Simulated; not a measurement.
A run on SnS in the zincblende structure left the output below. The starting cell comes from a relaxation with PBE.

The cell given to it:
```
Sn S
1.0
     0.00000    3.26313    3.26313
     3.26313    0.00000    3.26313
     3.26313    3.26313    0.00000
Sn S
1 1
Cartesian
  0.0000 0.0000 0.0000
  1.6316 1.6316 1.6316
```

Abridged output:
```
Pseudopotential: Sn, paw, valence charge 14, recommended cutoff 420 eV
Pseudopotential: S, paw, valence charge 6, recommended cutoff 420 eV
Crystal: 2 atoms, lattice volume = 69.492 Å³
Basis set: ecut = 420 eV, 1363 PW (Γ)
Bands: 14, of which v1, the nominal top of the filled ones, is band 10 counted from 1 (9 counted from 0)
Symmetry: 24 space group operations
Space group: F-43m (ITA 216)
k-points: 16 of 216 (time reversal used)
preconditioner: auto → none  [σ=0.020 eV  ℏωp=14.1 eV]
SCF 1 converged in 7 iterations: F = -6834.875768 eV  dr2 = 1.03e-9
relax step 1: F+E_penalty+E_count = -6834.87576791 eV  P = -1.707 GPa  Ω = 69.492 Å³
SCF 2 converged in 6 iterations: F = -6834.893796 eV  dr2 = 8.17e-9
relax step 2: F+E_penalty+E_count = -6834.89379557 eV  P = +0.392 GPa  Ω = 65.337 Å³
SCF 3 converged in 4 iterations: F = -6834.894641 eV  dr2 = 7.72e-8
relax step 3: F+E_penalty+E_count = -6834.89464102 eV  P = +0.011 GPa  Ω = 66.075 Å³
SCF 4 converged in 6 iterations: F = -6834.894288 eV  dr2 = 1.89e-12
relax step 4: F+E_penalty+E_count = -6834.89428779 eV  P = +0.010 GPa  Ω = 66.075 Å³  (SCF on a basis re-selected at this cell)
SCF converged after 6 iterations
Free energy (F): -6834.894288 eV
Internal energy: -6834.893369 eV  (E = F + TS)
E sigma→0 (E₀):  -6834.893829 eV
Entropy (-TS):   -0.000918 eV (-0.459 meV/atom)
Fermi energy:    5.230765 eV
--- Per-component energies (eV) ---
  E_band       = -165.858602
  E_kinetic    = 290.458940
  E_local      = -1399.762259
  E_nonlocal   = -2.245853
  E_hartree    = 740.721967
  E_xc         = -475.301965
  E_vxc        = -183.592823
  E_paw        = -4644.605302
  E_vpaw       = -352.160553
  E_ewald      = -1344.505688
  E_core_change = 0.346789
  E_smearing   = -0.000918
--- Stress (GPa, compression-positive) ---
        0.009590       0.000000       0.000000
        0.000000       0.009590       0.000000
        0.000000       0.000000       0.009590
  P = ⅓ Tr σ = 0.0096 GPa (0.096 kbar)
--- Relaxed structure (3 steps of the walk, 3 accepted, 1 SCFs on fresh bases) ---
  F+E_penalty+E_count = -6834.89428779 eV
  cell:  # Å, volume = 66.0750 Å³
    - [0.000000, 3.208749, 3.208749]
    - [3.208749, 0.000000, 3.208749]
    - [3.208749, 3.208749, 0.000000]
  atoms:
    - { symbol: Sn, position: [0.000000, 0.000000, 0.000000] }
    - { symbol: S, position: [0.250000, 0.250000, 0.250000] }
```

**Question.** What input produced it? Give the YAML.

**Answer.**
```yaml
crystal:
  # lattice and atoms as above
kpoints:
  mp_grid: { grid: [6, 6, 6] }
hamiltonian:
  xc: pbesol
scf:
  occupations: { method: fermi_dirac, width: 0.02 }
relax:
  f_tol: 0.005
  cell: {}
```
The relax steps with a changing cell volume need the relax block with cell. Close relatives of this functional can't be ruled out from these lines alone. Keys that aren't typed take their defaults; thresholds and the kind of smearing can't be read off these lines.

Command: `dft run input.yaml --threads 2 --pin off --max-ram 2211MiB --backend cpu --events-out ev --progress --plain --runs-dir out`. Wall time 2.7 s on 2 threads of Arm Neoverse V2, on a shared host; peak host memory 0.32 GiB.

Computed, not measured; no magnetism was allowed, and whether the structure is a known phase isn't checked.
